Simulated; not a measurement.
CsPbBr₃ (cubic perovskite), relaxed with r2SCAN in a PAW code: the symmetry is Pm-3m (No. 221, cubic); conventional cell a = 5.943 Å, 41.98 Å³ an atom. Cs is surrounded by 12 Br at 4.20 Å; Pb is surrounded by 6 Br at 2.97 Å; Br is surrounded by 2 Pb at 2.97 Å and 4 Cs at 4.20 Å. The primitive cell holds 5 atoms in 209.90 Å³. The values are computed, spin-unpolarised, and not measurements.

Computed values: PBE gives a gap of 1.67 eV and PBE0 (25 % exact exchange) 2.90 eV; one over PBE's mean ε∞ is 0.219. HSE06 (4×4×4) gives a least gap of 2.28 eV, direct.

(1) What is the density?

(2) Taking the gap as linear in the share of unscreened exchange, estimate the gap of the hybrid whose share is 1/ε∞.

(3) At what wavelength does absorption set in by HSE06, excitons left aside?

## Answers

(1) The cell holds 1 Cs, 1 Pb, 3 Br: M = 1×132.905 + 1×207.200 + 3×79.904 = 579.82 u in V = 209.90 Å³. ρ = 1.66054 × M/V = 1.66054 × 579.82/209.90 = 4.587 g/cm³, for the static r2SCAN lattice.

(2) The slope is (2.90 − 1.67)/0.25 = 4.92 eV per unit share, so E_g ≈ 1.67 + 4.92 × 0.219 = 2.75 eV. The run with that share gives 2.74 eV (4×4×4 mesh), -0.01 eV from the straight line.

(3) λ = 1239.84 eV nm/E: 544 nm for the least gap. The direct edge lies in the visible range.

Spin-orbit coupling is left out; in compounds of Pb, Bi, Tl or Hg it can lower a gap by up to about 1 eV, split its edges or invert the bands.

The meshes of the hybrids are coarse, so their gaps aren't converged to the digits shown.

Time and hardware: 8 timed runs behind this (inputs of 5 atoms) took 1.7 s to 8.7 min of wall time each (median 19 s), on 4 threads of Arm Neoverse V2. For example: PBE band structure, 3 s; PBE relaxation, 6.5 s; r2SCAN relaxation, 9.6 s; HSE06 single point, 77 s; PBE0 single point, 84 s. The times give a sense of scale, and aren't a controlled comparison. The hosts were shared with other jobs. The program was a development build.
